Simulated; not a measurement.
BN (F-43m) at 2 levels of theory

One geometry, relaxed with PBE; plane waves with PAW potentials, scalar-relativistic. No spin polarisation. Gaps are the least over mesh and band path; pressure is positive in compression.

```
CELL_PARAMETERS angstrom
0.00000 1.81238 1.81238
1.81238 0.00000 1.81238
1.81238 1.81238 0.00000
ATOMIC_POSITIONS crystal
B 0.50000 0.50000 0.50000
N 0.25000 0.25000 0.25000
```

```json
{"level": "PBE", "cutoff (eV)": "420", "k mesh": "12×12×12", "gap (eV)": "4.46", "pressure (GPa)": "0.0"}
```

Task: What comes out on the same cell with r2SCAN?

Result:
```json
{"level": "r2SCAN", "cutoff (eV)": "500", "k mesh": "12×12×12", "gap (eV)": "4.99", "pressure (GPa)": "-4.8"}
```

The cell was relaxed from a distorted copy of a database structure.

Time and hardware: 3 of the runs behind this (inputs of 2 atoms) took 1.3 to 15 s of wall time each, on one thread of Intel Xeon 6975P-C (Granite Rapids). The hosts were shared, so the times are rough. The program was a development build.
